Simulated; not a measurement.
The cell below belongs to a search over invented structures; it isn't taken from experiment.

Input and command of a plane-wave DFT calculation:

```yaml
crystal:
  lattice:
    - [2.97036376, 0.0, 0.0]
    - [-1.48518188, 2.57241048, 0.0]
    - [0.0, 0.0, 12.69172013]
  atoms:
    - { symbol: Ti, position: [0.66666667, 0.33333333, 0.875], spin: 1.0 }
    - { symbol: Ti, position: [0.66666667, 0.33333333, 0.125], spin: 1.0 }
    - { symbol: Ti, position: [0.66666667, 0.33333333, 0.375], spin: 1.0 }
    - { symbol: Ti, position: [0.66666667, 0.33333333, 0.625], spin: 1.0 }
    - { symbol: "N", position: [0.0, 0.0, 0.25] }
    - { symbol: "N", position: [0.0, 0.0, 0.5] }
    - { symbol: "N", position: [0.0, 0.0, 0.75] }
    - { symbol: O, position: [0.0, 0.0, 0.0] }
basis:
  ecutwfc: 420
kpoints:
  mp_grid: { grid: [6, 6, 2] }
hamiltonian:
  xc: pbe
scf:
  occupations: { method: gaussian, width: 0.1 }
  lower_state_search: "off"
output:
  forces: true
  stress: true
  eigenvalues: true
  populations: true
magnetization:
  spin_polarized: true
relax:
  adjacent_minimum: "off"
  f_tol: 0.04
  max_steps: 70
  cell: { stress_tol: 0.4 }
```

```bash
dft run input.yaml --threads 1 --pin off --max-ram 2560MiB --backend cpu --events-out ev --progress --plain --runs-dir out
```

Processor: Arm Neoverse V2, 1 thread, on a host shared with other jobs.

Problem. How long does it run, and how much memory does it take?

Solution. About 120 s, peak memory 0.39 GiB. It solves 45 bands at 14 k points (after reduction by symmetry) with about 1561 plane waves (on the last cell), in 95 SCF iterations over 9 ionic steps.
